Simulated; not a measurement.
# TiP (F-43m): equation of state

How stiff is TiP in PBE, and what volume does it want? The cell is scaled to several volumes.

All numbers are computed with an electronic-structure code; they aren't measurements. Logs are shortened: lines on timing, memory, paths and dates and some standing lists are left out, and cuts for length are marked.

## (1) The structure

It takes space group F-43m (No. 216, cubic). Conventional cell: a = 5.551 Å, b = 5.551 Å, c = 5.551 Å, α = 90.00°, β = 90.00°, γ = 90.00°. Around Ti (site symmetry -43m) lie 4 P at 2.40 Å. P (site symmetry -43m) has 4 Ti at 2.40 Å as nearest neighbours.

The cell was built by a generator and needn't be a form met in nature.

## (2) Single point, PBE, 20.09 Å³/atom (volume scaled by 0.94)

Input file input.yaml:

```yaml
crystal:
  lattice:
    - [0.0, 2.7186453275, 2.7186453275]
    - [2.7186453275, 0.0, 2.7186453275]
    - [2.7186453275, 2.7186453275, 0.0]
  atoms:
    - { symbol: Ti, position: [0.5, 0.5, 0.5] }
    - { symbol: P, position: [0.25, 0.25, 0.25] }
hamiltonian:
  xc: pbe
  pseudopotentials: { kind: paw }
kpoints:
  mp_grid: { grid: [8, 8, 8] }
scf:
  occupations: { method: fermi_dirac, width: 0.05 }
output:
  forces: true
  stress: true
  eigenvalues: true
```

Potentials or basis: built-in PAW.

Started as:

```
> dft run input.yaml --threads 2 --pin off --max-ram 5632MiB --backend cpu --events-out ev --progress --plain --runs-dir out
```

Standard output:

```text
Warning: RAYON_NUM_THREADS=2 ignored (pool sized by the plan → 2); use --threads N
Engine: dft, x86_64-unknown-linux-gnu
Pseudopotentials: kind: paw
Pseudopotential: Ti, paw, valence charge 12, recommended cutoff 420 eV (normal), Ti.paw
Pseudopotential: P, paw, valence charge 5, recommended cutoff 420 eV (normal), P.paw
Functional definition: PBE
  parameter kappa = 0.804
  parameter beta = 0.06672455060314922
  exchange = pbe_x(kappa = kappa, mu = beta*pi^2/3)
  correlation = pbe_c(beta = beta)
Crystal: 2 atoms, lattice volume = 40.187 Å³
Basis set: ecut = 420 eV, 749 PW (Γ), exchange–correlation on 54×54×54 points (8 copies of the dense FFT grid, shifted against one another)
Bands: 13, of which v1, the nominal top of the filled ones, is band 9 counted from 1 (8 counted from 0)
Symmetry: 24 space group operations
Space group: F-43m (ITA 216), of the structure as read, at distance tolerance 3.4e-5 Å
k-points: 29 of 512 (time reversal used)
Non-local potential: Ti, projectors of the file, l = 0: 3, l = 1: 2, l = 2: 3, l = 3: 1
Non-local potential: P, projectors of the file, l = 0: 2, l = 1: 2, l = 2: 2
PAW form: soft (Blöchl's): semilocal exchange-correlation on the pseudo side does not see the compensation charge
PAW one-centre angular grid: Ti, 590 points (default); XC on 64 Gauss nodes
PAW one-centre angular grid: P, 110 points (default); XC on 64 Gauss nodes
Initial density: superposition of atomic densities (neutral atoms: chi_scale 0, normalization atom), corrected by the library's trained network
Initial wavefunctions: pseudopotential atomic-orbital guess
Functional: x = pbe(κ = 0.804, μ = 0.2195149727645171), c = pbe(β = 0.06672455060314922)
SCF iter   1: F=—  HF=-3256.344395 eV  |F-HF|=—  |Δ(HF+E_count)|=         —  Δρ=3.40e-3  dr2=3.20e-3  ethr=1.77e-3  ⟨swp⟩=5.8  Hψ=2240  notcnv=0
preconditioner: auto → Kerker (q_TF=auto, 2.364 Å⁻¹)  [metal: Δε(μ)=0.084 eV  Ē_g=6.188 eV  σ=0.050 eV  W_gap=0.35  n_scr=14 (ndim 8)  ℏωp=17.6 eV  f_vac=0.000  D(μ)=1.90/eV (n_scr^D=14)]
SCF iter   2: F=—  HF=-3256.344572 eV  |F-HF|=—  |Δ(HF+E_count)|=   1.77e-4  Δρ=2.10e-3  dr2=1.34e-3  ethr=1.88e-5  ⟨swp⟩=2.0  Hψ=736  notcnv=0
SCF iter   3: F=—  HF=-3256.344876 eV  |F-HF|=—  |Δ(HF+E_count)|=   3.05e-4  Δρ=2.76e-4  dr2=3.85e-5  ethr=7.91e-6  ⟨swp⟩=2.1  Hψ=457  notcnv=0
SCF iter   4: F=—  HF=-3256.344893 eV  |F-HF|=—  |Δ(HF+E_count)|=   1.70e-5  Δρ=9.20e-5  dr2=4.04e-6  ethr=2.27e-7  ⟨swp⟩=2.5  Hψ=600  notcnv=0
SCF iter   5: F=—  HF=-3256.344894 eV  |F-HF|=—  |Δ(HF+E_count)|=   2.36e-7  Δρ=3.08e-5  dr2=3.80e-7  ethr=2.38e-8  ⟨swp⟩=2.3  Hψ=565  notcnv=0
SCF iter   6: F=-3256.344894 eV  HF=-3256.344894 eV  |F-HF|=2.69e-9  |Δ(HF+E_count)|=   7.20e-8  Δρ=6.50e-6  dr2=2.62e-8  ethr=5.88e-10  ⟨swp⟩=6.2  Hψ=1749  notcnv=0
SCF 1 converged in 6 iterations: F = -3256.344894 eV  dr2 = 2.62e-8
SCF converged after 6 iterations
Free energy (F): -3256.344894 eV
Harris-Foulkes:  -3256.344894 eV  (|F-HF|=2.69e-9)
Internal energy: -3256.329356 eV  (E = F + TS)
E sigma→0 (E₀):  -3256.337125 eV
Entropy (-TS):   -0.015538 eV (-7.769 meV/atom)
Fermi energy:    8.717971 eV
--- Per-component energies (eV) ---
  E_band       = -206.439396
  E_kinetic    = 344.496616
  E_local      = -1195.268645  (includes V_loc(G=0)·N_el)
  E_nonlocal   = 43.025651
  E_hartree    = 481.687367
  E_xc         = -159.536771
  E_vxc        = -183.378985  (∫ρ·V_xc dr)
  E_paw        = -1617.295559  (= ΣΔE_a)
  E_vpaw       = -178.687864  (= ΣTr[D̂ρ^β])
  E_aug_tail   = 0.000129  (compensation charges beyond the density's cutoff)
  E_ewald      = -1153.438144
  E_smearing   = -0.015538  (= −TS)
  E_closure    = -0.000000  (closes the sum)
  Σ components = -3256.344894   (vs F -3256.344894, Δ=0.00e0)
--- Forces (eV/Å), atoms counted from 1 ---
  atom   1  Ti    -0.00000000     0.00000000     0.00000000
  atom   2  P     -0.00000000     0.00000000     0.00000000
  max |Σ_I F_I| component: 4.07e-16 eV/Å
--- Stress (GPa, compression-positive) ---
        6.114742       0.000000      -0.000000
       -0.000000       6.114742       0.000000
       -0.000000      -0.000000       6.114742
  P = ⅓ Tr σ = 6.1147 GPa (61.147 kbar)
--- Band table (eV; the first three rows and the last of 29) ---
  k-point 0: bands = ["-48.5705", "-24.8415", "-24.8415", "-24.8415", "-2.5878", "5.9003", "5.9003", "5.9003", "9.2282", "9.2282", "12.6513", "13.8980", "13.8980"]
  k-point 1: bands = ["-48.5700", "-24.8491", "-24.8426", "-24.8426", "-2.4338", "5.6307", "5.9636", "5.9636", "9.1780", "9.1780", "12.6101", "13.6603", "13.6965"]
  k-point 2: bands = ["-48.5689", "-24.8674", "-24.8454", "-24.8454", "-2.0313", "5.0618", "6.0980", "6.0980", "9.1619", "9.1619", "11.3657", "13.1193", "13.1193"]
  k-point 28: bands = ["-48.5661", "-24.8823", "-24.8706", "-24.8605", "-0.9477", "4.9699", "5.6226", "6.6834", "7.9663", "9.1111", "9.9719", "10.5646", "11.5040"]
```

It took 1.4 s on 2 threads of AMD EPYC 7R43 (Zen 3), shared host; peak memory 0.36 GiB.

What came out:

```yaml
Free_energy: -3256.3449 eV
Pressure: 6.1 GPa
Band_gap_on_the_k_mesh: none (metal or under the smearing width)
```

## (3) Single point, PBE, 20.52 Å³/atom (volume scaled by 0.96)

Changes to input.yaml since step 2:

```diff
@@ -2,5 +2,5 @@
   lattice:
-    - [0.0, 2.7186453275, 2.7186453275]
-    - [2.7186453275, 0.0, 2.7186453275]
-    - [2.7186453275, 2.7186453275, 0.0]
+    - [0.0, 2.737791348, 2.737791348]
+    - [2.737791348, 0.0, 2.737791348]
+    - [2.737791348, 2.737791348, 0.0]
   atoms:
```

Potentials or basis: built-in PAW.

Started as:

```
> dft run input.yaml --threads 2 --pin off --max-ram 5632MiB --backend cpu --events-out ev --progress --plain --runs-dir out
```

Wall time 1.2 s (2 threads of AMD EPYC 7R43 (Zen 3), shared host); peak memory 0.36 GiB.

The run converged. Its results:

```yaml
Free_energy: -3256.3715 eV
Pressure: 3.9 GPa
Band_gap_on_the_k_mesh: none (metal or under the smearing width)
```

## (4) Single point, PBE, 20.95 Å³/atom (volume scaled by 0.98)

Changes to input.yaml since step 3:

```diff
@@ -2,5 +2,5 @@
   lattice:
-    - [0.0, 2.737791348, 2.737791348]
-    - [2.737791348, 0.0, 2.737791348]
-    - [2.737791348, 2.737791348, 0.0]
+    - [0.0, 2.7566732643, 2.7566732643]
+    - [2.7566732643, 0.0, 2.7566732643]
+    - [2.7566732643, 2.7566732643, 0.0]
   atoms:
```

Started as:

```
> dft run input.yaml --threads 2 --pin off --max-ram 5632MiB --backend cpu --events-out ev --progress --plain --runs-dir out
```

Run time: 1.1 s. Hardware: 2 threads of AMD EPYC 7R43 (Zen 3), shared host; peak memory 0.35 GiB.

Results (log left out):

```yaml
Free_energy: -3256.3868 eV
Pressure: 1.9 GPa
Band_gap_on_the_k_mesh: none (metal or under the smearing width)
```

## (5) Single point, PBE, 21.38 Å³/atom

Changes to input.yaml since step 4:

```diff
@@ -2,5 +2,5 @@
   lattice:
-    - [0.0, 2.7566732643, 2.7566732643]
-    - [2.7566732643, 0.0, 2.7566732643]
-    - [2.7566732643, 2.7566732643, 0.0]
+    - [0.0, 2.7753, 2.7753]
+    - [2.7753, 0.0, 2.7753]
+    - [2.7753, 2.7753, 0.0]
   atoms:
```

Started as:

```
> dft run input.yaml --threads 2 --pin off --max-ram 5632MiB --backend cpu --events-out ev --progress --plain --runs-dir out
```

It took 1.2 s on 2 threads of AMD EPYC 7R43 (Zen 3), shared host; peak memory 0.36 GiB.

Results (log left out):

```yaml
Free_energy: -3256.3918 eV
Pressure: 0.0 GPa
Band_gap_on_the_k_mesh: none (metal or under the smearing width)
```

## (6) Single point, PBE, 21.80 Å³/atom (volume scaled by 1.02)

Changes to input.yaml since step 5:

```diff
@@ -2,5 +2,5 @@
   lattice:
-    - [0.0, 2.7753, 2.7753]
-    - [2.7753, 0.0, 2.7753]
-    - [2.7753, 2.7753, 0.0]
+    - [0.0, 2.7936800058, 2.7936800058]
+    - [2.7936800058, 0.0, 2.7936800058]
+    - [2.7936800058, 2.7936800058, 0.0]
   atoms:
```

Potentials or basis: built-in PAW.

Started as:

```
> dft run input.yaml --threads 2 --pin off --max-ram 5632MiB --backend cpu --events-out ev --progress --plain --runs-dir out
```

It took 1.2 s on 2 threads of AMD EPYC 7R43 (Zen 3), shared host; peak memory 0.36 GiB.

It converged, with:

| Quantity | Value |
| --- | --- |
| Free energy | -3256.3875 eV |
| Pressure | -1.6 GPa |
| Band gap on the k mesh | none (metal or under the smearing width) |

## (7) Single point, PBE, 22.23 Å³/atom (volume scaled by 1.04)

Changes to input.yaml since step 6:

```diff
@@ -2,5 +2,5 @@
   lattice:
-    - [0.0, 2.7936800058, 2.7936800058]
-    - [2.7936800058, 0.0, 2.7936800058]
-    - [2.7936800058, 2.7936800058, 0.0]
+    - [0.0, 2.8118212934, 2.8118212934]
+    - [2.8118212934, 0.0, 2.8118212934]
+    - [2.8118212934, 2.8118212934, 0.0]
   atoms:
```

Started as:

```
> dft run input.yaml --threads 2 --pin off --max-ram 5632MiB --backend cpu --events-out ev --progress --plain --runs-dir out
```

It took 1.4 s on 2 threads of AMD EPYC 7R43 (Zen 3), shared host; peak memory 0.37 GiB.

It converged, with:

| Quantity | Value |
| --- | --- |
| Free energy | -3256.3747 eV |
| Pressure | -3.1 GPa |
| Band gap on the k mesh | none (metal or under the smearing width) |

## (8) Single point, PBE, 22.66 Å³/atom (volume scaled by 1.06)

Changes to input.yaml since step 7:

```diff
@@ -2,5 +2,5 @@
   lattice:
-    - [0.0, 2.8118212934, 2.8118212934]
-    - [2.8118212934, 0.0, 2.8118212934]
-    - [2.8118212934, 2.8118212934, 0.0]
+    - [0.0, 2.8297314661, 2.8297314661]
+    - [2.8297314661, 0.0, 2.8297314661]
+    - [2.8297314661, 2.8297314661, 0.0]
   atoms:
```

Started as:

```
> dft run input.yaml --threads 2 --pin off --max-ram 5632MiB --backend cpu --events-out ev --progress --plain --runs-dir out
```

It took 1.1 s on 2 threads of AMD EPYC 7R43 (Zen 3), shared host; peak memory 0.37 GiB.

It converged, with:

```yaml
Free_energy: -3256.3544 eV
Pressure: -4.5 GPa
Band_gap_on_the_k_mesh: none (metal or under the smearing width)
```

## (9) Equation of state, PBE

Potentials or basis: built-in PAW.

No new run: the results of the series are fitted here.

What came out:

| Item | Value |
| --- | --- |
| Equilibrium volume | 21.39 Å³/atom |
| Bulk modulus | 87 GPa |
| Pressure derivative of the bulk modulus | 3.9 |

Energy against volume, from the lowest point:
```tsv
volume (Å³/atom)	energy (meV/atom)
20.094	23.43
20.521	10.13
20.949	2.50
21.376	0.00
21.804	2.15
22.231	8.51
22.659	18.69
```
